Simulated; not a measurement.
Level of theory: DFT PBE, scalar-relativistic, plane waves, PAW. Settings: cutoff 420 eV, Γ-centred meshes spaced at most about 0.3 Å⁻¹, and about 0.25 Å⁻¹ or finer for metals (2π included), Gaussian smearing. No spin polarisation.

Each guess is relaxed in cell and atoms at zero pressure, on a coarse mesh first where it starts far from rest and then on a converged one. The steps can't lower the symmetry of the start, but it can rise. Energies are static (0 K, no zero-point motion).

Two unrelaxed guesses for Si4N:

A.

```
Si N
1.0
    -1.70364    2.81688    3.25435
     1.70364   -2.81688    3.25435
     1.70364    2.81688   -3.25435
Si N
4 1
Direct
  0.15080 0.34410 0.80670
  0.84920 0.65590 0.19330
  0.46260 0.65590 0.80670
  0.53740 0.34410 0.19330
  0.00000 0.00000 0.00000
```

B.

```
Si N
1.0
    -2.91873    2.91873    1.81782
     2.91873   -2.91873    1.81782
     2.91873    2.91873   -1.81782
Si N
4 1
Cartesian
  1.1675 2.3350 0.0000
  3.5025 1.1675 0.0000
  1.7512 0.5837 1.8178
  -0.5837 1.7512 1.8178
  0.0000 0.0000 0.0000
```

Question: Do they relax into the same structure? If not, which is lower?

Answer: No. A ends lower, by 0.36 eV/atom. A: Immm at 12.5 Å³/atom → Immm at 16.4 Å³/atom; B: I4/m at 12.4 Å³/atom → I4/mmm at 12.9 Å³/atom. Counting Si atoms around N (those within 1.25 times the shortest such distance or 1.15 times the sum of covalent radii; the shortest distance is added where it is long for a bond), the end of A has N 4 and the end of B has N 8 from 2.3 Å. The end of A holds Si–Si nets (shortest 2.36 Å); the end of B holds Si–Si bonds in all directions (shortest 2.50 Å). End of A. Conventional cell: a = 3.983 Å, b = 5.674 Å, c = 7.262 Å. Si is surrounded by 1 N at 1.93 Å and 3 Si at 2.36–2.37 Å; N is surrounded by 4 Si at 1.93 Å. End of B. Conventional cell: a = 6.563 Å, c = 2.993 Å. Around Si lie 2 N at 2.32 Å, 6 Si at 2.50–2.61 Å and 3 Si at 2.99–3.03 Å; N has 8 Si at 2.32 Å.

Ends held by symmetry can be saddle points. Neither end is the lowest form computed: that has space group P1 (No. 1) and lies 282 meV/atom below the better end. Even the lowest of the cells shown lies +0.37 eV/atom against the elements. Some structure types and database cells were kept out of the candidates from the start, so a known form may be missing.
